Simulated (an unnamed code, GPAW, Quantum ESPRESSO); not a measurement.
## Photoemission of a SiC sheet with a substitutional Fe in every 6 sites

Wanted: the XPS lines and the band structure of a SiC sheet with a substitutional Fe in every 6 sites.

Calculated with the unnamed code, Quantum ESPRESSO 7.5 and GPAW 26.7.0; DFT, PBE, plane-wave PAW, default files, scalar-relativistic, in the first sound run; inputs show where later runs differ.

Report form: the programs' logs are mostly left out.

## (1) The starting structure

The cell holds 2 atoms: 1 Si and 1 C. Its edges and angles: a = 3.095 Å, b = 3.095 Å, c = 16.000 Å, α = 90.0°, β = 90.0°, γ = 120.0°. It derives from SiC. Vacuum lies along c.

## (2) The plain sheet

The plain sheet, as typed and not relaxed, is the reference.

File input.yaml:

```yaml
crystal:
  lattice:
    - [3.095, 0.0, 0.0]
    - [-1.5475, 2.6803486247, 0.0]
    - [0.0, 0.0, 16.0]
  atoms:
    - { symbol: Si, position: [0.3333333333, 0.6666666667, 0.5] }
    - { symbol: C, position: [0.6666666667, 0.3333333333, 0.5] }
kpoints:
  mp_grid: { grid: [24, 24, 1] }
  band_path:
    path:
      - [0.3333333333333, 0.3333333333333, 0.0]
      - [0.0, 0.0, 0.0]
      - [0.5, 0.0, 0.0]
      - [0.3333333333333, 0.3333333333333, 0.0]
    npoints: 20
scf:
  occupations: { method: fermi_dirac, width: 0.03 }
  n_extra_bands: 8
hamiltonian:
  xc: pbe
  pseudopotentials: { kind: paw }
output:
  forces: true
  write_potential: true
  volumetric_format: []
  efg: { contact_densities: true }
  dos:
    projected: true
    de: 0.05
    e_range: [-30, 12]
    method: { smearing: { sigma: 0.1, scheme: gaussian } }
  fatbands: true
```

On the command line:

```console
> dft run input.yaml --threads 8 --pin off --max-ram 22528MiB --backend cpu --events-out ev --progress --plain --runs-dir out
```

The job ended after 2.6 s (8 threads of Arm Neoverse V2, shared host; peak memory 0.58 GiB).

Numbers from this step:

| Property | Result |
| --- | --- |
| free energy | -886.1531 eV |
| Fermi energy | -1.498 eV |
| symmetry operations | 12 |
| gap on the k-mesh | 2.547 eV |
| zero of energy | valence-band maximum |
| share of occupied states in no projected shell | 0.012 of the occupied states in the window |
| gap on the path | 2.547 eV |
| least direct gap on the path | 2.564 eV |
| valence top on path | 0 eV |
| ionisation potential, upper face | 5.030 eV |
| upper vacuum level less the lowest empty level (Kohn–Sham affinity) | 2.482 eV |
| ionisation potential, lower face | 5.030 eV |

The electronic bands at the labelled points (eV, zero at the valence-band maximum; v1 is the highest filled band, c1 the lowest empty one):

| point | v4 | v3 | v2 | v1 | c1 | c2 | c3 |
| --- | --- | --- | --- | --- | --- | --- | --- |
| K | -10.15 | -7.27 | -5.66 | 0.00 | 2.56 | 6.92 | 7.23 |
| halfway | -12.37 | -4.86 | -3.05 | -2.38 | 4.76 | 5.24 | 6.46 |
| Γ | -13.69 | -3.77 | -1.33 | -1.33 | 3.06 | 4.78 | 5.11 |
| halfway | -12.69 | -4.51 | -2.71 | -2.20 | 4.14 | 5.45 | 5.67 |
| M | -10.74 | -7.88 | -2.86 | -0.70 | 2.55 | 3.85 | 8.01 |
| halfway | -10.51 | -7.62 | -4.27 | -0.43 | 2.63 | 5.60 | 8.18 |
| K | -10.15 | -7.27 | -5.66 | 0.00 | 2.56 | 6.92 | 7.23 |

Of the projections kept (Si1, C2, not projected), the largest for each band there; the rest of the weight can lie on other orbitals:

| point | v4 | v3 | v2 | v1 | c1 | c2 | c3 |
| --- | --- | --- | --- | --- | --- | --- | --- |
| K | C2 0.60 | C2 0.52 | C2 0.57 | C2 0.96 | Si1 1.00 | not projected 1.00 | Si1 0.36 |
| Γ | Si1 0.49 | C2 0.49 | C2 0.85 | C2 0.85 | not projected 0.62 | not projected 0.81 | not projected 0.90 |
| M | C2 0.58 | C2 0.55 | C2 0.68 | C2 0.80 | Si1 0.79 | Si1 0.53 | not projected 0.76 |
| K | C2 0.60 | C2 0.52 | C2 0.57 | C2 0.96 | Si1 1.00 | not projected 1.00 | Si1 0.36 |

This run's widths, added to any smearing of the DOS itself: Gaussian 0.1 eV, Lorentzian 0.05 eV plus 0.05 an eV of depth. The intensity by binding energy, zero at the valence-band maximum; values in % of the maximum within 13 eV:

| binding energy (eV) | 21.2 eV | 100 eV | 1486.7 eV | 5950 eV | 8047.8 eV |
| --- | --- | --- | --- | --- | --- |
| -1 | 1.04 | 1.15 | 0.595 | 0.506 | 0.486 |
| 0 | 21.4 | 15.5 | 1.72 | 0.857 | 0.774 |
| 1 | 54.8 | 47.7 | 8.61 | 2.81 | 2.24 |
| 2 | 79.1 | 74.2 | 17.8 | 8.17 | 7.15 |
| 3 | 92.8 | 95.2 | 31.6 | 19.5 | 18.0 |
| 4 | 41.4 | 47.0 | 26.6 | 23.5 | 22.7 |
| 5 | 32.9 | 41.1 | 30.5 | 29.4 | 28.7 |
| 6 | 23.7 | 33.8 | 35.9 | 38.4 | 37.9 |
| 7 | 34.8 | 49.1 | 67.9 | 79.8 | 79.5 |
| 8 | 13.7 | 19.6 | 27.4 | 32.2 | 32.2 |
| 9 | 2.38 | 7.67 | 9.16 | 8.77 | 8.49 |
| 10 | 4.51 | 30.0 | 32.0 | 25.5 | 23.9 |
| 11 | 10.5 | 84.8 | 97.6 | 82.8 | 78.6 |
| 12 | - | 61.1 | 81.6 | 77.0 | 74.4 |
| 13 | - | 50.0 | 77.1 | 78.0 | 76.1 |
| 14 | - | 15.6 | 25.1 | 25.9 | 25.3 |
| 15 | - | 4.08 | 6.05 | 6.06 | 5.90 |

From the valence-band maximum. Planar mean, electrostatic potential against z:

| z (Å) | planar mean, electrostatic potential (eV) |
| --- | --- |
| 0 | 5.03 |
| 1 | 5.03 |
| 2 | 5.03 |
| 3 | 5.03 |
| 4 | 5.03 |
| 5 | 5.02 |
| 6 | 4.84 |
| 7 | 1.47 |
| 8 | -20.8 |
| 9 | 1.47 |
| 10 | 4.84 |
| 11 | 5.02 |
| 12 | 5.03 |
| 13 | 5.03 |
| 14 | 5.03 |
| 15 | 5.03 |

Recipe: projected DOS times atomic cross section and asymmetry factor (linear light, 10° from the polarisation), occupied states only, Fermi edge at 300 K, a Lorentzian width of 0.05 eV growing by 0.05 eV per eV of binding energy, and a resolution of 0.1 eV. Each atom is damped by exp[−depth/(λ cos θ)], θ = 0° from the normal, λ from the universal curve. Curves are cut 10 eV under the photon energy, above any shell that the free atom's threshold puts out of reach, or at the lower edge of the window: 11.2 eV at 21.2 eV, 15.4 eV at 100 eV, 15.4 eV at 1486.7 eV, 15.4 eV at 5950 eV and 15.4 eV at 8047.8 eV. Matrix elements of the solid and inelastic losses aren't modelled, nor non-dipole terms, which matter above 3 keV.

How the area divides among the shells (%):

| shell | 21.2 eV | 100 eV | 1486.7 eV | 5950 eV | 8047.8 eV |
| --- | --- | --- | --- | --- | --- |
| Si 3s | 0.8 | 10.6 | 49.3 | 69.1 | 71.8 |
| Si 3p | 1.7 | 18.3 | 11.9 | 3.3 | 2.4 |
| C 2s | 4.0 | 32.3 | 37.0 | 27.4 | 25.5 |
| C 2p | 93.4 | 38.8 | 1.8 | 0.3 | 0.2 |

## (3) Relaxing the atoms

System of this step: FeSi2C3. The cell holds 6 atoms: 1 Fe, 2 Si and 3 C. Its edges and angles: a = 5.361 Å, b = 5.361 Å, c = 14.628 Å, α = 90.0°, β = 90.0°, γ = 120.0°. It derives from SiC. How the cell was made: modified sheet; atom substituted; group: Fe. Vacuum lies along c.

Levels and vacuum steps follow bond lengths, so the atoms are relaxed first. A dipole correction cancels the field between unlike faces.

File input.yaml:

```yaml
crystal:
  lattice:
    - [4.6425, 2.6803486247, 0.0]
    - [-4.6425, 2.6803486247, 0.0]
    - [0.0, 0.0, 14.628295004]
  atoms:
    - { symbol: Fe, position: [0.333166803, 0.332760567, 0.521475333], spin: 3.0 }
    - { symbol: Si, position: [0.665337254, 0.998331653, 0.48017302] }
    - { symbol: C, position: [0.329545022, 0.000300288, 0.479844613], spin: 0.3 }
    - { symbol: C, position: [0.997294101, 0.332993403, 0.4794779], spin: 0.3 }
    - { symbol: Si, position: [0.004756692, 0.667210111, 0.47908062] }
    - { symbol: C, position: [0.662298348, 0.669810564, 0.478524667], spin: 0.3 }
magnetization:
  spin_polarized: true
kpoints:
  mp_grid: { grid: [6, 6, 1] }
scf:
  occupations: { method: fermi_dirac, width: 0.03 }
  n_extra_bands: 8
hamiltonian:
  xc: pbe
  pseudopotentials: { kind: paw }
output:
  forces: true
  write_potential: true
  volumetric_format: []
efield:
  axis: 3
  dipole_correction: true
relax:
  f_tol: 0.03
  max_steps: 45
```

Run time: 34 s. Hardware: 8 threads; peak memory 0.99 GiB.

Relaxation path:

| step | energy less that of the first step (eV) | largest force component (eV/Å) |
| --- | --- | --- |
| 1 | 0.0000 | 1.5279 |
| 2 | -0.1683 | 1.1121 |
| 3 | -0.2827 | 0.1132 |
| 4 | -0.2828 | 0.1141 |
| 5 | -0.2845 | 0.0063 |

The atoms that moved most (Å):

| atom | dx | dy | dz | length |
| --- | --- | --- | --- | --- |
| C6 | 0.028 | -0.059 | 0.045 | 0.079 |
| Fe1 | -0.009 | 0.000 | -0.078 | 0.078 |
| C4 | 0.055 | 0.035 | 0.032 | 0.073 |
| C3 | -0.040 | 0.036 | 0.027 | 0.060 |
| Si5 | -0.026 | -0.017 | -0.005 | 0.032 |
| Si2 | -0.009 | 0.005 | -0.021 | 0.023 |

Final coordinates:

```xyz
6
Lattice="4.6425 2.6803 0.0000 -4.6425 2.6803 0.0000 0.0000 0.0000 14.6283" Properties=species:S:1:pos:R:3
Fe   -0.0069    1.7845    7.5506
Si   -1.5545    4.4644    7.0029
C     1.4890    0.9202    7.0461
C     3.1393    3.6004    7.0462
Si   -3.1017    1.7842    7.0032
C    -0.0069    3.5118    7.0448
```

This step gave:

- free energy: -6499.3235 eV
- energy at zero smearing: -6499.3200 eV
- smearing term TS: 0.007115 eV
- Fermi energy: -1.752 eV
- magnetization: 0.6025 μB
- absolute magnetization: 0.7002 μB
- site moments: 0.4120, 0.002382, -0.002165, -0.002159, 0.002382, -0.002188 μB
- symmetry operations: 1
- work function, upper face: 4.306 eV
- work function, lower face: 4.670 eV

The relaxation ends 47 meV an atom lower, with a largest force component of 0.0063 eV/Å.

## (4) Bands, DOS and potential

The main run: bands along the zone's path, the projected DOS and the planar potential. The cell holds 3 small cells, so the bands are unfolded.

File input.yaml:

```yaml
crystal:
  lattice:
    - [4.6425, 2.6803486247, 0.0]
    - [-4.6425, 2.6803486247, 0.0]
    - [0.0, 0.0, 14.628295004]
  atoms:
    - { symbol: Fe, position: [0.3321338219, 0.3336207526, 0.5161660014], spin: 3.0 }
    - { symbol: Si, position: [0.6653765632, 1.0002222081, 0.4787216902] }
    - { symbol: C, position: [0.3320148905, 0.0112900589, 0.4816789915], spin: 0.3 }
    - { symbol: C, position: [1.0097370304, 0.3335364763, 0.4816795921], spin: 0.3 }
    - { symbol: Si, position: [-0.0012290679, 0.6668884817, 0.4787425623] }
    - { symbol: C, position: [0.6543649819, 0.6558486083, 0.4815873154], spin: 0.3 }
magnetization:
  spin_polarized: true
kpoints:
  mp_grid: { grid: [12, 12, 1] }
scf:
  occupations: { method: fermi_dirac, width: 0.03 }
  n_extra_bands: 8
hamiltonian:
  xc: pbe
  pseudopotentials: { kind: paw }
output:
  forces: true
  write_potential: true
  volumetric_format: []
  efg: { contact_densities: true }
  dos:
    projected: true
    de: 0.05
    e_range: [-30, 12]
    method: { smearing: { sigma: 0.15, scheme: gaussian } }
  eigenstates:
    kpoints:
      - [0.0, 0.0, 0.0]
      - [-0.05, 0.0, 0.0]
      - [-0.1, 0.0, 0.0]
      - [-0.15, 0.0, 0.0]
      - [-0.2, 0.0, 0.0]
      - [-0.25, 0.0, 0.0]
      # [... 39 more points ...]
      - [0.0, -0.1, 0.0]
      - [0.0, -0.05, 0.0]
    e_range: [-10.0, 5.0]
    unfold: { supercell_matrix: [[2, 1, 0], [-1, 1, 0], [0, 0, 1]] }
efield:
  axis: 3
  dipole_correction: true
```

The job ended after 46 s (8 threads; peak memory 1.6 GiB; 5.9 min of CPU time).

Numbers from this step:

```yaml
free_energy: -6499.3214 eV
energy_at_zero_smearing: -6499.3178 eV
smearing_term_ts: 0.007294 eV
fermi_energy: -1.808 eV
magnetization: 0.7816 μB
absolute_magnetization: 0.9042 μB
site_moments: 0.5320, 0.005475, -0.002650, -0.002640, 0.005474, -0.002679 μB
zero_of_energy: Fermi level
share_of_occupied_states_in_no_projected_shell: 0.009 of the occupied states in the window
dos_at_the_fermi_level: 2.903 states/eV/cell
work_function_upper_face: 4.362 eV
work_function_lower_face: 4.725 eV
```

A(k,E), total, spin up over k along the path and E. Zero: Fermi level.

Values in eV⁻¹, 12 rows by 16 columns, each cell a mean:
```
0.07 0.23 0.54 0.73 0.61 0.78 0.92 0.87 0.58 0.78 1.00 0.55 0.27 0.16 0.16 0.07
0.12 0.34 0.22 0.15 0.40 0.68 0.67 0.68 0.65 0.19 0.06 0.39 0.57 0.52 0.37 0.11
0.75 0.37 0.16 0.25 0.20 0.64 0.89 0.80 0.37 0.29 0.46 0.34 0.32 0.21 0.41 0.76
0.66 0.70 0.53 0.46 0.69 0.50 0.31 0.37 0.66 0.47 0.16 0.39 0.67 0.81 0.79 0.67
0.28 0.34 0.58 0.58 0.48 0.32 0.31 0.31 0.37 0.59 0.75 0.76 0.58 0.51 0.32 0.28
0.62 0.63 0.58 0.35 0.37 0.38 0.38 0.38 0.37 0.29 0.32 0.39 0.46 0.59 0.62 0.62
0.34 0.42 0.60 0.99 0.94 0.92 0.97 0.95 0.95 1.23 1.27 1.06 0.74 0.54 0.45 0.35
0.37 0.52 0.70 0.74 0.90 0.89 0.78 0.84 0.90 0.66 0.37 0.27 0.43 0.53 0.43 0.36
0.76 0.54 0.35 0.31 0.16 0.18 0.22 0.20 0.11 0.07 0.06 0.05 0.06 0.10 0.47 0.76
0.05 0.14 0.21 0.10 0.09 0.04 0.02 0.02 0.11 0.26 0.48 0.56 0.19 0.16 0.11 0.05
0.38 0.31 0.15 0.07 0.03 0.02 0.01 0.01 0.02 0.01 0.02 0.10 0.47 0.47 0.42 0.39
0.02 0.01 0.01 0.01 0.01 0.00 0.00 0.00 0.00 0.01 0.01 0.01 0.01 0.01 0.01 0.02
```
Columns: k along the path (Å⁻¹) from 0 to 3.20; rows upwards: E (eV) from -9.7 to 4.44.

A(k,E), total, spin dn over k along the path and E. Zero: Fermi level.

Ten even steps from '_' (0.00 eV⁻¹) to '@' (2.29 eV⁻¹), each cell a mean:
```
______....::--::..::++******++--::::--++--::....____________
________..__..--==..____________--==--::----________________
____........__....--==--::--====::________..--------::______
..::::..____________..::==--..______________________..::::..
++--::____......__..==++++++==::......::::::::::..____::--++
==--------::::::====--::::::--====--::....::::::::====----==
__..::--::::::::::::..______..::::::::::::::----------::..__
......::--------::::::::::::::::::------======------::......
____________________________________________________________
====--::..______......::::::......__________......::::--====
____..::----::::....__________..........::::------::::..____
______..::::------::..........::--==++**++==--::::::::______
::::::::::==++**####%%@@@@@@%%####**++======----::....::::::
____..::--------------......----====--..........::::....____
::....::______________::::::..________..____________::::..::
++==..________________________________________________..==++
__..::------::....______________........____________....____
______________________________________..----________________
__..::....________________________________..======----::..__
::..____________________________________________________..::
____________________________________________________________
____________________________________________________________
```
Columns: k along the path (Å⁻¹) from 0 to 3.20; rows upwards: E (eV) from -9.7 to 4.44.

Peaks of A(k,E) at the labelled points: for each region the eleven nearest the zero at most, each over 6 % of that point's highest, less those above the energy where the solved bands run out; weight and spread sum the levels within three half widths or 0.3 eV, so near peaks share levels. Peaks of the spectral function:

| point | weight on | E (eV) | A (1/eV) | weight near the peak | rms spread of levels (eV) |
| --- | --- | --- | --- | --- | --- |
| K | total | -4.94 | 1.778 | 0.599 | 0.044 |
| K | total | -3.7 | 1.789 | 1.074 | 0.152 |
| K | total | -3.48 | 1.44 | 0.725 | 0.11 |
| K | total | -2.12 | 2.761 | 0.783 | 0 |
| K | total | -1.8 | 2.879 | 0.818 | 0 |
| K | total | -1.08 | 1.129 | 0.314 | 0 |
| K | total | -0.38 | 1.095 | 0.311 | 0 |
| K | total | 0.52 | 2.949 | 0.832 | 0 |
| K | total | 0.84 | 2.875 | 0.795 | 0 |
| K | total | 1.76 | 4.725 | 1.971 | 0.101 |
| K | total | 2.4 | 0.508 | 0.144 | 0.055 |
| Γ | total | -3.7 | 5.953 | 3.852 | 0.155 |
| Γ | total | -3.48 | 5.184 | 2.549 | 0.11 |
| Γ | total | -2.12 | 1.567 | 0.435 | 0 |
| Γ | total | -1.8 | 1.366 | 0.364 | 0 |
| Γ | total | -1.08 | 1.29 | 0.372 | 0 |
| Γ | total | -0.38 | 1.292 | 0.378 | 0 |
| Γ | total | 0.52 | 1.29 | 0.335 | 0 |
| Γ | total | 0.84 | 1.563 | 0.411 | 0 |
| Γ | total | 1.52 | 3.99 | 2.058 | 0.118 |
| Γ | total | 1.76 | 3.847 | 2.058 | 0.118 |
| Γ | total | 2.44 | 4.34 | 1.712 | 0.055 |
| M | total | -2.7 | 1.707 | 0.842 | 0.135 |
| M | total | -2.34 | 1.988 | 1.281 | 0.194 |
| M | total | -2.06 | 2.223 | 1.078 | 0.14 |
| M | total | -0.84 | 1.701 | 0.603 | 0.053 |
| M | total | -0.24 | 3.059 | 1.231 | 0.064 |
| M | total | 0.22 | 2.048 | 0.827 | 0.11 |
| M | total | 0.44 | 1.641 | 1.187 | 0.211 |
| M | total | 0.72 | 1.477 | 0.702 | 0.142 |
| M | total | 1.2 | 1.509 | 0.756 | 0.135 |
| M | total | 1.46 | 1.433 | 0.756 | 0.135 |
| M | total | 2.74 | 3.326 | 1.431 | 0.063 |

The DOS has structure finer than the step of the table below, so its rows give means over 0.5 eV, whole bins alone (the curve runs from -15.7 to 4.22 eV). Peaks (eV: height): total -3.38: 8.41, -2.08: 5.27, -0.28: 6.05, 1.12: 5.40; C 2p -6.17: 2.16, -4.28: 2.80, -3.38: 4.57, -2.08: 3.03; Fe 3d -3.38: 2.26, -0.97: 2.42, -0.38: 4.04, 1.12: 2.26; Si 3p -10.97: 1.28, -3.77: 1.24, -3.38: 1.29, 2.73: 1.18; C 2s -12.97: 0.998, -12.18: 0.964, -10.97: 2.70, 1.12: 0.557.

* holds the states left over by the projection beside any projected weight of its own. DOS against E, zero at the Fermi level; means over each step; 7 of 8 lines; values in states/eV/cell:

| E (eV) | total | C 2p | Fe 3d | Si 3p | C 2s | Si 3s | Fe 4s |
| --- | --- | --- | --- | --- | --- | --- | --- |
| -14.5 | 4.9e-5 | 0 | 0 | 0 | 2.4e-5 | 1.8e-5 | 5.0e-6 |
| -14.0 | 0.313 | 0.00938 | 0.00306 | 0.00556 | 0.149 | 0.114 | 0.0288 |
| -13.5 | 1.51 | 0.0770 | 0.0159 | 0.0805 | 0.707 | 0.516 | 0.0961 |
| -13.0 | 1.84 | 0.150 | 0.0239 | 0.176 | 0.853 | 0.575 | 0.0373 |
| -12.5 | 1.05 | 0.0864 | 0.0209 | 0.167 | 0.491 | 0.254 | 0.0158 |
| -12.0 | 1.58 | 0.121 | 0.0400 | 0.308 | 0.765 | 0.308 | 0.0244 |
| -11.5 | 1.55 | 0.0701 | 0.0448 | 0.393 | 0.840 | 0.145 | 0.0411 |
| -11.0 | 3.62 | 0.0551 | 0.122 | 1.04 | 2.19 | 0.0829 | 0.0935 |
| -10.5 | 0.537 | 0.00649 | 0.0236 | 0.154 | 0.338 | 0.00455 | 0.00427 |
| -10.0 | 1.9e-5 | 0 | 0 | 5.5e-6 | 1.2e-5 | 0 | 0 |
| -9.5 | 0 | 0 | 0 | 0 | 0 | 0 | 0 |
| -9.0 | 0 | 0 | 0 | 0 | 0 | 0 | 0 |
| -8.5 | 5.8e-4 | 2.9e-4 | 0 | 5.3e-6 | 8.4e-6 | 2.8e-4 | 0 |
| -8.0 | 0.438 | 0.215 | 0.00363 | 0.0155 | 0.0216 | 0.179 | 4.0e-4 |
| -7.5 | 2.42 | 1.19 | 0.0751 | 0.239 | 0.227 | 0.636 | 0.0247 |
| -7.0 | 1.07 | 0.510 | 0.0779 | 0.126 | 0.128 | 0.204 | 0.00769 |
| -6.5 | 1.49 | 0.709 | 0.248 | 0.203 | 0.150 | 0.145 | 0.0271 |
| -6.0 | 2.46 | 1.22 | 0.391 | 0.382 | 0.205 | 0.188 | 0.0585 |
| -5.5 | 0.529 | 0.306 | 0.0376 | 0.154 | 0.0130 | 0.0100 | 0.00271 |
| -5.0 | 0.862 | 0.485 | 0.0938 | 0.214 | 0.0133 | 0.0349 | 0.0123 |
| -4.5 | 3.42 | 1.91 | 0.662 | 0.498 | 0.104 | 0.0851 | 0.126 |
| -4.0 | 4.74 | 2.50 | 1.08 | 0.822 | 0.116 | 0.0975 | 0.0654 |
| -3.5 | 7.22 | 3.87 | 1.90 | 1.15 | 0.0716 | 0.0630 | 0.0745 |
| -3.0 | 4.07 | 2.30 | 1.06 | 0.596 | 0.0217 | 0.0187 | 0.0338 |
| -2.5 | 2.89 | 1.57 | 0.919 | 0.339 | 0.00724 | 0.0107 | 0.0108 |
| -2.0 | 4.07 | 2.34 | 1.49 | 0.138 | 0.0113 | 0.00861 | 0.0201 |
| -1.5 | 0.367 | 0.185 | 0.161 | 0.0107 | 4.6e-4 | 3.4e-4 | 0.00488 |
| -1.0 | 2.24 | 0.148 | 1.64 | 0.300 | 0.00659 | 0.0228 | 0.106 |
| -0.5 | 3.65 | 0.448 | 2.40 | 0.559 | 0.0159 | 0.0553 | 0.123 |
| 0.0 | 3.60 | 0.946 | 1.90 | 0.472 | 0.0223 | 0.0560 | 0.112 |
| 0.5 | 3.35 | 1.21 | 1.46 | 0.285 | 0.105 | 0.0559 | 0.0832 |
| 1.0 | 4.99 | 1.62 | 2.08 | 0.322 | 0.465 | 0.145 | 0.0312 |
| 1.5 | 2.10 | 0.722 | 0.865 | 0.114 | 0.193 | 0.0472 | 0.00429 |
| 2.0 | 0.500 | 0.0904 | 0.0410 | 0.341 | 0.00679 | 0.00161 | 0.00281 |
| 2.5 | 1.73 | 0.333 | 0.0798 | 0.775 | 0.0858 | 0.0313 | 0.139 |
| 3.0 | 2.58 | 0.513 | 0.108 | 0.882 | 0.146 | 0.0758 | 0.234 |
| 3.5 | 2.03 | 0.337 | 0.0597 | 0.438 | 0.152 | 0.182 | 0.131 |

(Continued in part 2 of 3.)

[Logs are printed without paths, hosts, clocks, repeated set-up lines and the standing remarks that a program may print on its own settings, such as how far it seeks lower states.]

[Hosts, paths, dates, database ids (printed as entryN), source tags and the programs' standing remarks are cut or masked in the printed files.]

[Maps of the electrostatic potential energy from the unnamed code leave out the sawtooth potential of an applied field or a dipole correction, so their vacuum need not be flat; work functions include it.]
